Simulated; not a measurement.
Pressure against volume in Nb2AlB5

The cell was found from a proposed guess, not taken from experiment.

Method: DFT PBE, scalar-relativistic, plane waves, PAW. Plane waves to 420 eV, a 10×10×10 mesh through Γ for the 16-atom cell and 0.10 eV Gaussian smearing; no spin polarisation.

```xyz
16
Lattice="1.6592 -14.9445 0.0000 1.6592 14.9445 0.0000 0.0000 0.0000 3.0848" Properties=species:S:1:pos:R:3 pbc="T T T"
Al    1.6592   -1.3057    2.3136
Al    1.6592    1.3057    0.7712
Nb    1.6592    3.9560    2.3136
Nb    1.6592   -3.9560    0.7712
Nb    1.6592    6.5335    0.7712
Nb    1.6592   -6.5335    2.3136
B     1.6592   14.5233    0.7712
B     1.6592   12.7948    0.7712
B     1.6592   11.9207    2.3136
B     1.6592   10.1014    2.3136
B     1.6592    9.1362    0.7712
B     1.6592  -11.9207    0.7712
B     1.6592  -10.1014    0.7712
B     1.6592  -14.5233    2.3136
B     1.6592  -12.7948    2.3136
B     1.6592   -9.1362    2.3136
```

The cell was set to several volumes, with shape and atoms relaxed at each where symmetry leaves them free. Pressure is positive in compression, and energies count from the lowest row. No row has a gap on its mesh.

| row | V (Å³/atom) | P (GPa) | ΔE (meV/atom) |
| --- | --- | --- | --- |
| 1 | 8.414 | 40.07 | 128.9 |
| 2 | 8.701 | 27.65 | 68.5 |
| 3 | 8.988 | ? | ? |
| 4 | 9.274 | 7.85 | 6.8 |
| 5 | 9.561 | 0.00 | 0.0 |
| 6 | 9.848 | -6.74 | 6.2 |
| 7 | 10.135 | -12.50 | 23.6 |
| 8 | 10.517 | -18.88 | 61.4 |

Problem. Find B = −V·ΔP/ΔV from rows 4 and 6 and from rows 1 and 2, and from the two its slope B′ and its value B0 at zero pressure.

Solution. Rows 4 and 6 give −(9.274 + 9.848)/2 × (-6.74 − (7.85))/(9.848 − 9.274) = 243.0 GPa at a mean pressure of 0.55 GPa. Rows 1 and 2 give −(8.414 + 8.701)/2 × (27.65 − (40.07))/(8.701 − 8.414) = 370.3 GPa at a mean pressure of 33.86 GPa. So B′ = (370.3 − 243.0)/(33.86 − (0.55)) = 3.82 and B0 = 243.0 − 3.82 × (0.55) = 240.9 GPa. A third-order Birch–Murnaghan fit to all the energies gives B0 = 241.7 GPa and B′ = 4.1.

Problem. Estimate the pressure and energy of row 3.

Solution. From row 5, V0 = 9.561 × (1 + (0.00)/240.9) = 9.561 Å³/atom. Murnaghan's form P = (B0/B′)·[(V0/V)^B′ − 1] gives (240.9/3.82) × [(9.561/8.988)^3.82 − 1] = 16.79 GPa; the computed pressure is 16.99 GPa, so the estimate is off by -0.20 GPa. The work of compression from row 4, with the mean of the two pressures, gives ΔE = 6.8 + (16.79 + 7.85)/2 × (9.274 − 8.988)/160.2 × 1000 = 28.8 meV/atom (1 eV/Å³ = 160.2 GPa); the computed value is 28.8 meV/atom.

All volumes keep the k mesh of the relaxed cell. A later test with randomly moved atoms came back to the same energy, though modes that don't fit the test's cell weren't probed.

Wall times with 16 atoms in the input, where recorded: PBE cell relaxation (2 runs), 43 s to 6.5 min each; PBE fixed-volume relaxation (7 runs), 4.9 to 7.6 min each. They ran on one thread of Intel Xeon 6975P-C (Granite Rapids). Launch command: `dft run input.yaml --threads 1 --pin off --max-ram 2560MiB --backend cpu --events-out ev --progress --plain --runs-dir out`. Each time covers all that its run computed. The hosts were shared with other jobs. The program was a development build.
